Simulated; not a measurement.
input.yaml

```yaml
crystal:
  lattice:
    - [2.618726465, 0.0, 0.0]
    - [-1.3093632325, 2.2678836443, 0.0]
    - [0.0, 0.0, 4.8388970645]
  atoms:
    - { symbol: Zn, position: [0.3333333333, 0.6666666667, 0.25] }
    - { symbol: Zn, position: [0.6666666667, 0.3333333333, 0.75] }
hamiltonian:
  xc: r2scan0
  pseudopotentials:
    kind: paw
    paw:
      Zn: "pseudopotentials/Zn.paw"
basis:
  ecutwfc: 500
  fft_grid_basis: typed
kpoints:
  mp_grid: { grid: [7, 7, 4], shift: [0, 0, 0] }
magnetization:
  spin_polarized: false
scf:
  occupations: { method: fermi_dirac, width: 0.1 }
```

and its output:

```
Engine: dft, x86_64-unknown-linux-gnu
Pseudopotentials: kind: paw
Pseudopotential: Zn, paw, valence charge 12, recommended cutoff 500 eV (meta_gga) 
Functional definition: r2SCAN0
  parameter a = 0.25
  parameter k0 = 0.174
  parameter k1 = 0.065
  parameter a1 = 4.9479
  exchange = (1 - a)*r2scan_x(k0 = k0, k1 = k1, a1 = a1) + a*exact_x
  correlation = r2scan_c
Crystal: 2 atoms, lattice volume = 28.738 Å³
Basis set: ecut = 500 eV, 737 PW (Γ), exchange–correlation on 80×80×144 points (64 copies of the dense FFT grid, shifted against one another)
Bands: 16, of which v1, the nominal top of the filled ones, is band 12 counted from 1 (11 counted from 0)
Symmetry: 24 space group operations
Space group: P63/mmc (ITA 194), of the structure as read, at distance tolerance 3.1e-5 Å
k-points: 24 of 196
Non-local potential: Zn, projectors of the file, l = 0: 2, l = 1: 2, l = 2: 3, l = 3: 1
PAW form: soft (Blöchl's): semilocal exchange-correlation on the pseudo side does not see the compensation charge
PAW frozen core: Zn, regenerated for the run's functional, and the local potential with it (the file was generated under x = pbe(κ = 0.804, μ = 0.2195149727645171), c = pbe(β = 0.06672455060314922))
PAW one-centre angular grid: Zn, 590 points (default); XC on 261 of its mesh's 2673 points in the sphere
Initial density: superposition of atomic densities (neutral atoms: chi_scale 0, normalization atom), corrected by the library's trained network
Initial wavefunctions: pseudopotential atomic-orbital guess
Functional: x = r2scan, c = r2scan; τ floored in thin density (d = 2e-4 eV/Å³), warm-up for x = 0.75 r2scan + 0.25 exact, c = r2scan; τ floored in thin density (d = 2e-4 eV/Å³)
SCF iter   1: F=—  HF=-6651.435869 eV  |F-HF|=—  |Δ(HF+E_count)|=         —  Δρ=2.46e-2  dr2=8.61e-2  dr2_τ=2.30e-3  ethr=1.77e-3  ⟨swp⟩=11.2  Hψ=1997  notcnv=1
iter 2 solved again at ethr=1.63e-6 eV; its pass at ethr=3.59e-4 eV (dr2=3.91e-4 eV) is discarded
SCF iter   2: F=—  HF=-6651.416729 eV  |F-HF|=—  |Δ(HF+E_count)|=   1.91e-2  Δρ=1.45e-3  dr2=3.94e-4  dr2_τ=4.18e-4  ethr=1.63e-6  ⟨swp⟩=2.9  Hψ=1874  notcnv=0
SCF iter   3: F=—  HF=-6651.413241 eV  |F-HF|=—  |Δ(HF+E_count)|=   3.49e-3  Δρ=2.75e-3  dr2=1.18e-3  dr2_τ=3.12e-6  ethr=1.63e-6  ⟨swp⟩=4.0  Hψ=1286  notcnv=0
SCF iter   4: F=—  HF=-6651.412783 eV  |F-HF|=—  |Δ(HF+E_count)|=   4.58e-4  Δρ=1.94e-4  dr2=4.61e-6  dr2_τ=1.60e-7  ethr=1.63e-6  ⟨swp⟩=3.8  Hψ=1010  notcnv=0
SCF iter   5: F=—  HF=-6651.412799 eV  |F-HF|=—  |Δ(HF+E_count)|=   1.63e-5  Δρ=5.43e-5  dr2=4.73e-7  dr2_τ=4.70e-9  ethr=1.92e-8  ⟨swp⟩=3.8  Hψ=1037  notcnv=0
SCF iter   6: F=—  HF=-6651.412800 eV  |F-HF|=—  |Δ(HF+E_count)|=   7.73e-7  Δρ=2.41e-5  dr2=9.11e-8  dr2_τ=1.36e-10  ethr=1.97e-9  ⟨swp⟩=3.0  Hψ=784  notcnv=0
SCF iter   7: F=—  HF=-6651.412800 eV  |F-HF|=—  |Δ(HF+E_count)|=   2.23e-8  Δρ=2.19e-6  dr2=6.53e-10  dr2_τ=9.11e-11  ethr=3.79e-10  ⟨swp⟩=4.0  Hψ=1084  notcnv=0
SCF iter   8: F=-6651.412800 eV  HF=-6651.412800 eV  |F-HF|=1.82e-12  |Δ(HF+E_count)|=  6.39e-10  Δρ=3.66e-7  dr2=3.94e-11  dr2_τ=1.45e-13  ethr=2.72e-12  ⟨swp⟩=4.1  Hψ=1254  notcnv=0
SCF 1 converged in 8 iterations: F = -6651.412800 eV  dr2 = 3.94e-11
Initial density: handed on by an earlier stage of this run
Initial wavefunctions: those handed on with the density
Functional: x = 0.75 r2scan + 0.25 exact, c = r2scan; τ floored in thin density (d = 2e-4 eV/Å³)
Frozen-core exchange: fock
iter 1 solved again at ethr=4.36e-4 eV; its pass at ethr=1.00e-1 eV (dr2=1.05e-1 eV) is discarded
SCF iter   1: F=—  HF=-6648.442879 eV  |F-HF|=—  |Δ(HF+E_count)|=         —  Δρ=2.75e-2  dr2=1.12e-1  dr2_τ=1.41e-4  ethr=4.36e-4  ⟨swp⟩=4.1  Hψ=1700  notcnv=0
SCF iter   2: F=—  HF=-6648.419472 eV  |F-HF|=—  |Δ(HF+E_count)|=   2.34e-2  Δρ=1.15e-3  dr2=4.75e-4  dr2_τ=3.38e-4  ethr=4.36e-4  ⟨swp⟩=3.5  Hψ=1101  notcnv=0
SCF iter   3: F=—  HF=-6648.417289 eV  |F-HF|=—  |Δ(HF+E_count)|=   2.18e-3  Δρ=4.17e-3  dr2=2.29e-3  dr2_τ=4.84e-6  ethr=9.47e-7  ⟨swp⟩=4.0  Hψ=1355  notcnv=0
SCF iter   4: F=—  HF=-6648.417434 eV  |F-HF|=—  |Δ(HF+E_count)|=   1.45e-4  Δρ=1.74e-3  dr2=4.02e-4  dr2_τ=6.03e-7  ethr=9.47e-7  ⟨swp⟩=3.8  Hψ=863  notcnv=0
SCF iter   5: F=—  HF=-6648.417469 eV  |F-HF|=—  |Δ(HF+E_count)|=   3.57e-5  Δρ=3.36e-4  dr2=1.50e-5  dr2_τ=3.29e-8  ethr=9.47e-7  ⟨swp⟩=3.1  Hψ=755  notcnv=0  defer=2
SCF iter   6: F=-6648.417478 eV  HF=-6648.417478 eV  |F-HF|=1.10e-7  |Δ(HF+E_count)|=   8.63e-6  Δρ=4.84e-5  dr2=3.95e-7  dr2_τ=2.11e-8  ethr=5.76e-8  ⟨swp⟩=4.2  Hψ=1286  notcnv=0
SCF 2 stopped early in 6 iterations: F = -6648.417478 eV  dr2 = 3.95e-7
hybrid outer 1: dexx = +1.305e-2 eV, tail = 5.88e-5 eV
Frozen-core exchange: fock
SCF iter   1: F=—  HF=-6648.417146 eV  |F-HF|=—  |Δ(HF+E_count)|=         —  Δρ=1.34e-4  dr2=2.96e-6  dr2_τ=9.36e-9  ethr=1.23e-6  ⟨swp⟩=4.5  Hψ=856  notcnv=0
iter 2 solved again at ethr=2.80e-10 eV; its pass at ethr=1.16e-8 eV (dr2=6.71e-8 eV) is discarded
SCF iter   2: F=—  HF=-6648.417147 eV  |F-HF|=—  |Δ(HF+E_count)|=   1.04e-6  Δρ=1.83e-5  dr2=7.81e-8  dr2_τ=1.07e-8  ethr=2.80e-10  ⟨swp⟩=2.6  Hψ=2012  notcnv=0  defer=17
SCF iter   3: F=-6648.417147 eV  HF=-6648.417147 eV  |F-HF|=8.77e-9  |Δ(HF+E_count)|=   1.02e-7  Δρ=1.32e-5  dr2=3.08e-8  dr2_τ=2.84e-10  ethr=2.80e-10  ⟨swp⟩=3.4  Hψ=840  notcnv=0  defer=7
SCF 3 converged in 3 iterations: F = -6648.417147 eV  dr2 = 3.08e-8
hybrid outer 2: dexx = +8.939e-7 eV, tail = 2.64e-7 eV, Δε = 8.29e-3 eV (about 9.82e-4 eV left of the loop's levels)
hybrid SCF converged: 2 outer / 9 inner (+8 warm-up), last move |dexx| = 8.94e-7 eV, tail = 2.64e-7 eV
Stability not checked: this state was not tested for a lower state beside it, because the functional holds exact exchange (a hybrid, or Hartree-Fock), whose exchange loop this test does not read (fock_operator; see scf.lower_state_search)
Free energy (F): -6648.417147 eV
Frozen-core exchange: fock
Harris-Foulkes:  -6648.417147 eV  (|F-HF|=8.77e-9)
Internal energy: -6648.413431 eV  (E = F + TS)
E sigma→0 (E₀):  -6648.415289 eV
Entropy (-TS):   -0.003715 eV (-1.858 meV/atom)
Fermi energy:    11.950394 eV
--- Per-component energies (eV) ---
  E_band       = 47.861974
  E_kinetic    = 261.246864
  E_local      = -3024.694915  (includes V_loc(G=0)·N_el)
  E_nonlocal   = 1234.417949
  E_hartree    = 1281.951350
  E_xc         = -192.779779
  E_vxc        = -84.308635  (∫ρ·V_xc dr)
  E_exx        = -93.081055  (= α·E_x^exact, valence–valence)
  E_paw        = -3658.940655  (= ΣΔE_a)
  E_vpaw       = -721.020519  (= ΣTr[D̂ρ^β])
  E_aug_tail   = -0.000092  (compensation charges beyond the density's cutoff)
  E_vtau       = 4.471922  (kinetic-family band-sum trace: ∫τ·v_τ [+ j·A + Jᵃ·Aᵃ] dr)
  E_ewald      = -2457.420997
  E_core_change = 0.887897  (= ΣΔE_core)
  E_smearing   = -0.003715  (= −TS)
  E_closure    = -0.000000  (closes the sum)
  Σ components = -6648.417147   (vs F -6648.417147, Δ=0.00e0)
--- Band table (eV; the first three rows and the last of 24) ---
  k-point 0: bands = ["-1.2378", "0.1009", "0.7296", "1.0142", "1.0142", "1.0720", "1.0720", "1.4109", "1.4109", "1.6594", "1.6594", "6.9106", "7.9270", "28.0390", "31.5393"]
  k-point 1: bands = ["-0.8096", "0.1090", "0.7683", "1.0093", "1.0093", "1.0530", "1.0530", "1.4609", "1.4609", "1.6340", "1.6340", "3.7288", "12.5367", "23.3552", "32.6409"]
  k-point 2: bands = ["-0.0267", "-0.0267", "1.0201", "1.0201", "1.0201", "1.0201", "1.4216", "1.4216", "1.5588", "1.5588", "1.5588", "1.5588", "17.7606", "17.7606", "33.4705"]
  k-point 23: bands = ["0.6328", "0.6328", "0.8493", "0.8493", "1.0714", "1.0714", "1.3115", "1.3115", "1.6910", "1.6910", "10.1444", "10.1444", "15.6391", "15.6391", "16.5530"]
  guard bands above this table: 1 of the run's 16 bands, where the rule asks 2: the bands that hold charge and the lowest empty level above them stay in the table. The solve was not asked for them (output.publish_guard_bands: true or output.eigenvalues: true publishes all)
```

Time and hardware: the run behind this (2 atoms in its input) took 4.5 s on 4 threads (processor not recorded). The program was a development build.
